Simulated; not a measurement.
A trial cell of GaNiC6N6, before relaxation:

```
Ga Ni C N
1.0
     0.00000    5.07350    5.07350
     5.07350    0.00000    5.07350
     5.07350    5.07350    0.00000
Ga Ni C N
1 1 6 6
Direct
  0.00000 0.00000 0.00000
  0.50000 0.50000 0.50000
  0.81315 0.18685 0.18685
  0.18685 0.81315 0.18685
  0.18685 0.18685 0.81315
  0.18685 0.81315 0.81315
  0.81315 0.18685 0.81315
  0.81315 0.81315 0.18685
  0.69784 0.30216 0.30216
  0.30216 0.69784 0.30216
  0.30216 0.30216 0.69784
  0.30216 0.69784 0.69784
  0.69784 0.30216 0.69784
  0.69784 0.69784 0.30216
```

Method: DFT PBE, scalar-relativistic, plane waves, PAW. Cutoff 420 eV, Gaussian smearing, Γ-centred meshes. Cell and atoms relax first on a coarse mesh and then on a finer one. In between, the cell is made exact in the group found at 0.06 Å. In metals the finer mesh still leaves noise of several meV/atom or more. The steps can't lower the symmetry of their start. Collinear spin, starting moments Ni 2.0 μB.

A guess keeps its type if space group and coordination stay and the shape of the cell changes little (axis ratios within about 15 %, angles within 6°); the volume may change.

**Question.** Does this structure survive the relaxation?

**Answer.** It keeps its type. The symmetry stays Fm-3m (No. 225). The volume per atom grows by 10.3 %, from 18.7 to 20.6 Å³. The shortest distance goes from 1.17 Å (C–N) to 1.16 Å (C–N). Counting neighbours within 15 % of an atom's shortest distance, the start has C 1, Ga 6, N 1, Ni 6 and the end C 1, Ga 6, N 1, Ni 6.

Energies over the elements count from the elements' standard structures at the same level (N₂ as a molecule), with no fitted energy shifts.

**Question.** At what energy does it end?

**Answer.** +0.58 eV/atom. It can't be a ground state, since the elements alone are lower.

The last run used collinear spin, a 6×6×6 mesh for its 14-atom cell and Gaussian smearing of 0.10 eV. In such compounds of Ni a zero gap at this level may well be an artefact, since no Hubbard U is applied. The reference form of C is held partly by dispersion forces, which this level lacks. The magnetic state reached may not be the lowest. A structure relaxed within its symmetry needn't be a true minimum.

Wall-clock times with 14 atoms in the input, where recorded: PBE single point, 14 s; PBE cell relaxation (2 runs), 50 to 87 s each. They ran on one thread of Intel Xeon Platinum 8488C (Sapphire Rapids). Launch command: `dft run input.yaml --threads 1 --pin off --max-ram 2560MiB --backend cpu --events-out ev --progress --plain --runs-dir out`. Each time covers all that its run computed. The hosts were shared with other jobs. The program was a development build.
